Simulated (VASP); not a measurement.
# NbN in VASP: relaxation of the atoms with PBEsol

Aim: the relaxation of the atoms of NbN with PBEsol.

Program: VASP 6.6.1. These are calculated values, not measurements. Logs are shortened: lines on timing, memory, paths and dates and some standing lists are left out, and cuts for length are marked.

## Step 1: The structure

The cell holds a slab with vacuum, 8 atoms: a = 3.095 Å, b = 3.095 Å, c = 25.509 Å, α = 90.00°, β = 90.00°, γ = 90.00°.

The cell was built by a generator and needn't be a form met in nature.

## Step 2: Relaxation of the atoms, PBEsol

The input, INCAR:

```
ALGO     = Fast           # electronic algorithm
DIPOL    = 0.5 0.5 0.500
EDIFF    = 1E-6           # SCF threshold, eV
EDIFFG   = -0.02          # ionic threshold
ENCUT    = 520            # plane-wave cutoff, eV
GGA      = PS             # functional
IBRION   = 2              # ionic algorithm
IDIPOL   = 3            
ISIF     = 2              # what is computed and relaxed
ISMEAR   = 1              # smearing method
KPAR     = 2            
LASPH    = T              # aspherical terms in the spheres
LCHARG   = F              # write CHGCAR
LDIPOL   = T            
LREAL    = F              # projectors in reciprocal space
LWAVE    = F              # write WAVECAR
NELM     = 120            # most SCF steps
NSW      = 90             # ionic steps
PREC     = Accurate       # precision mode
SIGMA    = 0.1            # smearing width, eV
```

The input, KPOINTS:

```
k-points
0
Gamma
  11 11 1
```

The input, POSCAR:

```
NbN
1.0
    3.0953599700      0.0000000000      0.0000000000
    0.0000000000      3.0953599700      0.0000000000
    0.0000000000      0.0000000000     25.5093316900
Nb N
4 4
Selective dynamics
Direct
    0.0000000000      0.0000000000      0.3712971000  F F F
    0.5000000000      0.5000000000      0.4570990300  T T T
    1.0000000000      1.0000000000      0.5429009700  T T T
    0.5000000000      0.5000000000      0.6287029000  T T T
    0.5000000000      0.5000000000      0.3712971000  F F F
    0.0000000000      1.0000000000      0.4570990300  T T T
    0.5000000000      0.5000000000      0.5429009700  T T T
    0.0000000000      1.0000000000      0.6287029000  T T T
```

Potentials or basis: VASP PAW PBE potentials, release 64 (Nb_sv, N).

Run with:

```sh
$ cat potpaw_PBE.64/Nb_sv/POTCAR potpaw_PBE.64/N/POTCAR > POTCAR
$ mpirun -np 2 vasp_std > vasp.out
```

OUTCAR:

```text
EDIFF = 1E-6
   EDIFFG = -0.02
   ENCUT = 520
   GGA = PS
   IBRION = 2
   ISIF = 2
   ISMEAR = 1
   LASPH = T
   LREAL = F
   NELM = 120
   NSW = 90
   PREC = Accurate

 ion  position               nearest neighbor table
   1  0.000  0.000  0.371-   6 2.19   5 2.19   5 2.19   5 2.19   5 2.19
   2  0.500  0.500  0.457-   5 2.19   6 2.19   6 2.19   6 2.19   6 2.19   7 2.19
   3  0.000  0.000  0.543-   8 2.19   7 2.19   7 2.19   7 2.19   7 2.19   6 2.19
   4  0.500  0.500  0.629-   7 2.19   8 2.19   8 2.19   8 2.19   8 2.19
   5  0.500  0.500  0.371-   2 2.19   1 2.19   1 2.19   1 2.19   1 2.19
   6  0.000  0.000  0.457-   1 2.19   2 2.19   2 2.19   2 2.19   2 2.19   3 2.19
   7  0.500  0.500  0.543-   4 2.19   3 2.19   3 2.19   3 2.19   3 2.19   2 2.19
   8  0.000  0.000  0.629-   3 2.19   4 2.19   4 2.19   4 2.19   4 2.19

  LATTYP: Found a simple tetragonal cell.
 ALAT       =     3.0953599700
 C/A-ratio  =     8.2411518974

  Lattice vectors:

 A1 = (   3.0953599700,   0.0000000000,   0.0000000000)
 A2 = (   0.0000000000,   3.0953599700,   0.0000000000)
 A3 = (   0.0000000000,   0.0000000000,  25.5093316900)

Analysis of symmetry for initial positions (statically):
=====================================================================
 Subroutine PRICEL returns:
 Original cell was already a primitive cell.

 Routine SETGRP: Setting up the symmetry group for a
 simple tetragonal supercell.

 Subroutine GETGRP returns: Found 16 space group operations
 (whereof  8 operations were pure point group operations)
 out of a pool of 16 trial point group operations.

The static configuration has the point symmetry C_4v.
 The point group associated with its full space group is D_4h.

Analysis of symmetry for dynamics (positions and initial velocities):
=====================================================================
 Subroutine PRICEL returns:
 Original cell was already a primitive cell.

 Routine SETGRP: Setting up the symmetry group for a
 simple tetragonal supercell.

 Subroutine GETGRP returns: Found 16 space group operations
 (whereof  8 operations were pure point group operations)
 out of a pool of 16 trial point group operations.

The dynamic configuration has the point symmetry C_4v.
 The point group associated with its full space group is D_4h.

Analysis of constrained symmetry for selective dynamics:
=====================================================================
 Subroutine PRICEL returns:
 Original cell was already a primitive cell.

 Routine SETGRP: Setting up the symmetry group for a
 simple tetragonal supercell.

 Subroutine GETGRP returns: Found  8 space group operations
 (whereof  8 operations were pure point group operations)
 out of a pool of 16 trial point group operations.

The constrained configuration has the point symmetry C_4v.

 Subroutine INISYM returns: Found  8 space group operations
 (whereof  8 operations are pure point group operations),
 and found     1 'primitive' translations

----------------------------------------------------------------------------------------

                                     Primitive cell

  volume of cell :     244.4114

  direct lattice vectors                    reciprocal lattice vectors
     3.095359970  0.000000000  0.000000000     0.323064202  0.000000000  0.000000000
     0.000000000  3.095359970  0.000000000     0.000000000  0.323064202  0.000000000
     0.000000000  0.000000000 25.509331690     0.000000000  0.000000000  0.039201341

  length of vectors
     3.095359970  3.095359970 25.509331690     0.323064202  0.323064202  0.039201341

  position of ions in fractional coordinates (direct lattice)
     0.000000000  0.000000000  0.371297100
     0.500000000  0.500000000  0.457099030
     0.000000000  0.000000000  0.542900970
     0.500000000  0.500000000  0.628702900
     0.500000000  0.500000000  0.371297100
     0.000000000  0.000000000  0.457099030
     0.500000000  0.500000000  0.542900970
     0.000000000  0.000000000  0.628702900

  ion indices of the primitive-cell ions
   primitive index   ion index
                 1           1
                 2           2
                 3           3
                 4           4
                 5           5
                 6           6
[... 26 lines left out ...]

 Found     21 irreducible k-points:

 Following reciprocal coordinates:
            Coordinates               Weight
  0.000000  0.000000  0.000000      1.000000
  0.090909  0.000000  0.000000      4.000000
  0.181818  0.000000  0.000000      4.000000
  0.272727  0.000000  0.000000      4.000000
  0.363636  0.000000  0.000000      4.000000
  0.454545  0.000000  0.000000      4.000000
[... 13 lines left out ...]
  0.454545  0.363636  0.000000      8.000000
  0.454545  0.454545  0.000000      4.000000
   k-points           NKPTS =     21   k-points in BZ     NKDIM =     21   number of bands    NBANDS=     43
   number of dos      NEDOS =    301   number of ions     NIONS =      8
   total plane-waves  NPLWV = 110592
   dimension x,y,z NGX =    24 NGY =   24 NGZ =  192
   dimension x,y,z NGXF=    48 NGYF=   48 NGZF=  384
   ions per type =               4   4
   NGX,Y,Z   is equivalent  to a cutoff of  12.89, 12.89, 12.51 a.u.
   NGXF,Y,Z  is equivalent  to a cutoff of  25.78, 25.78, 25.03 a.u.
 SYSTEM =  unknown system
   PREC   = accura    normal or accurate (medium, high low for compatibility)
   ISTART =      0    job   : 0-new  1-cont  2-samecut
   ICHARG =      2    charge: 1-file 2-atom 10-const
   ISPIN  =      1    spin polarized calculation?
   LNONCOLLINEAR =      F non collinear calculations
   LSORBIT =      F    spin-orbit coupling
   LASPH  =      T    aspherical Exc in radial PAW
   ENCUT  =  520.0 eV  38.22 Ry    6.18 a.u.   5.76  5.76 47.43*2*pi/ulx,y,z
   NELM   =    120;   NELMIN=  2; NELMDL= -5     # of ELM steps
   EDIFF  = 0.1E-05   stopping-criterion for ELM
   LREAL  =      F    real-space projection
   EDIFFG = -.2E-01   stopping-criterion for IOM
   NSW    =     90    number of steps for IOM
   IBRION =      2    ionic relax: 0-MD 1-quasi-New 2-CG
   NFREE  =      1    steps in history (QN), initial steepest desc. (CG)
   ISIF   =      2    stress and relaxation
   ISYM   =      2    0-nonsym 1-usesym 2-fastsym
   POTIM  = 0.5000    time-step for ionic-motion
   TEBEG  =    0.0;   TEEND  =   0.0 temperature during run
   PSTRESS=    0.0 pullay stress
   NELECT =      72.0000    total number of electrons
   NUPDOWN=      -1.0000    fix difference up-down
   EMIN   =  10.00;   EMAX   =-10.00  energy-range for DOS
   EFERMI =   0.00;   METHOD = LEGACY
   ISMEAR =     1;   SIGMA  =   0.10  broadening in eV -4-tet -1-fermi 0-gaus
   EFERMI_NEDOS =   21; number of points for ismear=-14 and -15
   IALGO  =     68    algorithm
   IMIX   =      4    mixing-type and parameters
     AMIX     =   0.40;   BMIX     =  1.00
     AMIX_MAG =   1.60;   BMIX_MAG =  1.00
  volume/ion in A,a.u.               =      30.55       206.17
  Fermi-wavevector in a.u.,A,eV,Ry     =   1.089294  2.058468 16.144154  1.186562
  Thomas-Fermi vector in A             =   2.225494
   LORBIT       =      0    0 simple, 1 ext, 2 COOP (PROOUT), +10 PAW based schemes
   GGA     = PS    functional components
   LHFCALC =     F    Hartree Fock is set to
   AEXX    =    0.0000 exact exchange contribution
   IVDW    =     0    specifies the selected vdW correction
   LEPSILON=     F    determine dielectric tensor
   LRPA    =     F    only Hartree local field effects (RPA)
 conjugate gradient relaxation of ions
 non-spin polarized calculation
 RMM-DIIS sequential band-by-band and
 Methfessel and Paxton  Order N= 1 SIGMA  =   0.10
  energy-cutoff  :      520.00
  volume of cell :      244.41
 maximum number of plane-waves:      6612
 NGX is ok and might be reduce to    24
   NGX = 11   NGY = 11   NGZ = 95

--------------------------------------- Ionic step        1  -------------------------------------------

 number of electron      71.9999994 magnetization

 Free energy of the ion-electron system (eV)
  ---------------------------------------------------
  ext. energy  EPLUGINS =         0.00000000
  ---------------------------------------------------
  free energy    TOTEN  =       -85.44106057 eV

  energy without entropy =      -85.44066349  energy(sigma->0) =      -85.44092821

------------------------ aborting loop because EDIFF is reached ----------------------------------------

  FORCE on cell =-STRESS in cart. coord.  units (eV):
  Direction    XX          YY          ZZ          XY          YZ          ZX
  --------------------------------------------------------------------------------------
  -------------------------------------------------------------------------------------
  Total       -7.2267723     -7.2267723     -3.1309926      0.0000000      0.0000000      0.0000000
  in kB      -47.3732906    -47.3732906    -20.5244353      0.0000000      0.0000000      0.0000000
  external PRESSURE =     -38.4236722 kB  Pullay stress =       0.0000000 kB
[... 107 lines left out ...]
  FREE ENERGIE OF THE ION-ELECTRON SYSTEM (eV)
  ---------------------------------------------------
  free  energy   TOTEN  =       -85.7767851042 eV

  energy  without entropy=      -85.7742874227  energy(sigma->0) =      -85.77595254

 dipolmoment           0.000000      0.000000      0.004100 electrons x Angstroem

[... ionic steps 4 to 7 ...]

--------------------------------------- Ionic step        8  -------------------------------------------

 number of electron      71.9999997 magnetization

------------------------ aborting loop because EDIFF is reached ----------------------------------------
[... 39 lines left out ...]
 number of electron      71.9999997 magnetization

------------------------ aborting loop because EDIFF is reached ----------------------------------------

 vacuum level on the upper side and lower side of the slab       (xc-potential included)        -0.162        -0.063

  FORCE on cell =-STRESS in cart. coord.  units (eV):
  Direction    XX          YY          ZZ          XY          YZ          ZX
  --------------------------------------------------------------------------------------
  -------------------------------------------------------------------------------------
  Total       -7.4806241     -7.4806241     -0.1225944      0.0000000      0.0000000      0.0000000
  in kB      -49.0373521    -49.0373521     -0.8036371      0.0000000      0.0000000      0.0000000
  external PRESSURE =     -32.9594471 kB  Pullay stress =       0.0000000 kB
[... 29 lines left out ...]
--------------------------------------- Ionic step       10  -------------------------------------------

 number of electron      71.9999997 magnetization

 dipolmoment           0.000000      0.000000     -0.006021 electrons x Angstroem

 Free energy of the ion-electron system (eV)
  ---------------------------------------------------
  ext. energy  EPLUGINS =         0.00000000
  ---------------------------------------------------
  free energy    TOTEN  =       -85.85286855 eV

  energy without entropy =      -85.85097075  energy(sigma->0) =      -85.85223595

 E-fermi :   2.5802     XC(G=0):  -5.4487

 val. band max:        2.5755643562   @ k =   0.1818   0.1818   0.0000
 cond. band min:       2.6252055949   @ k =   0.4545   0.0000   0.0000
 fundamental gap:      0.0496412388
 Fermi energy:         2.5801742126

 k-point     1 :       0.0000    0.0000    0.0000
  band No.  band energies     occupation
      1     -53.5935      2.00000
      2     -53.5140      2.00000
      3     -53.4670      2.00000
      4     -53.3358      2.00000
      5     -30.0746      2.00000
      6     -29.9047      2.00000
[... 955 lines left out ...]
     42       5.3992      0.00000
     43       5.4957      0.00000

------------------------ aborting loop because EDIFF is reached ----------------------------------------

 vacuum level on the upper side and lower side of the slab       (xc-potential included)        -0.065         0.046

  FORCE on cell =-STRESS in cart. coord.  units (eV):
  Direction    XX          YY          ZZ          XY          YZ          ZX
  --------------------------------------------------------------------------------------
  -------------------------------------------------------------------------------------
  Total       -7.4795733     -7.4795733     -0.1055972      0.0000000      0.0000000      0.0000000
  in kB      -49.0304636    -49.0304636     -0.6922160      0.0000000      0.0000000      0.0000000
  external PRESSURE =     -32.9177144 kB  Pullay stress =       0.0000000 kB
[... 23 lines left out ...]
  FREE ENERGIE OF THE ION-ELECTRON SYSTEM (eV)
  ---------------------------------------------------
  free  energy   TOTEN  =       -85.8528685462 eV

  energy  without entropy=      -85.8509707504  energy(sigma->0) =      -85.85223595

 reached required accuracy - stopping structural energy minimisation

 vacuum level on the upper side and lower side of the slab         5.899         6.013
```

Wall time 39 min (2 MPI ranks of Intel Xeon Platinum 8259CL at 2.50GHz (Skylake/Cascade Lake), shared host); peak memory 0.45 GiB.

What came out:

* Free energy: -85.8529 eV
* Energy gained by relaxing: 51.5 meV/atom
* Ionic steps: 10
* Band gap on the k mesh: none (metal or under the smearing width)

Step by step:
```tsv
step	energy change (eV)	largest force (eV/Å)	pressure (GPa)
1	0.0000	2.4889	-3.84
2	-0.3329	2.0621	-3.10
3	-0.3357	2.0122	-2.97
4	-0.3889	1.9074	-3.24
5	-0.4009	1.8122	-3.39
6	-0.4079	1.8842	-3.39
7	-0.4108	1.9373	-3.37
8	-0.4115	1.9500	-3.27
9	-0.4116	1.9426	-3.30
10	-0.4118	1.9497	-3.29
```

Final structure:
```yaml
crystal:
  lattice:
    - [3.09536, 0.00000, 0.00000]
    - [0.00000, 3.09536, 0.00000]
    - [0.00000, 0.00000, 25.50933]
  atoms:
    - { symbol: Nb, position: [0.00000, 0.00000, 0.37130] }
    - { symbol: Nb, position: [0.50000, 0.50000, 0.45372] }
    - { symbol: Nb, position: [0.00000, 0.00000, 0.54464] }
    - { symbol: Nb, position: [0.50000, 0.50000, 0.62239] }
    - { symbol: N, position: [0.50000, 0.50000, 0.37130] }
    - { symbol: N, position: [0.00000, 0.00000, 0.45538] }
    - { symbol: N, position: [0.50000, 0.50000, 0.54153] }
    - { symbol: N, position: [0.00000, 0.00000, 0.63470] }
```

Caveat: the PAW data sets were made with another functional, which shifts forces and pressure a little.
